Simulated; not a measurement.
# SiCl₅ (P-3m1) at 2 levels of theory

One geometry, relaxed with PBE; plane waves with PAW potentials, scalar-relativistic. No spin polarisation. Gaps are the least over mesh and band path; pressure is positive in compression.

```
CELL_PARAMETERS angstrom
7.57204 0.00000 0.00000
-3.78602 6.55758 0.00000
0.00000 0.00000 10.51038
ATOMIC_POSITIONS crystal
Si 0.66667 0.33333 0.23466
Si 0.33333 0.66667 0.76534
Cl 0.00000 0.00000 0.09532
Cl 0.00000 0.00000 0.90468
Cl 0.52034 0.47966 0.30034
Cl 0.52034 0.04069 0.30034
Cl 0.95931 0.47966 0.30034
Cl 0.66667 0.33333 0.04128
Cl 0.04069 0.52034 0.69966
Cl 0.47966 0.52034 0.69966
Cl 0.47966 0.95931 0.69966
Cl 0.33333 0.66667 0.95872
```

| level | cutoff (eV) | k mesh | gap (eV) | pressure (GPa) |
| --- | --- | --- | --- | --- |
| PBE | 420 | 6×6×2 | 2.91 | 0.0 |

What comes out on the same cell with r2SCAN?

| level | cutoff (eV) | k mesh | gap (eV) | pressure (GPa) |
| --- | --- | --- | --- | --- |
| r2SCAN | 500 | 6×6×2 | 3.31 | -0.8 |

The cell holds layers, chains or molecules and no dispersion correction was added, so their binding is poorly described.

It was reached by relaxing an invented guess, and it needn't be the stable form of this composition.

Wall times with 12 atoms in the input, where recorded: PBE cell relaxation (2 runs), 72 s to 2.3 min each; PBE single point, 3.3 min; r2SCAN single point, 6.9 min. They ran on one thread of AMD EPYC (Zen 3). This isn't a like-for-like benchmark. The hosts were shared with other jobs. The program was a development build.
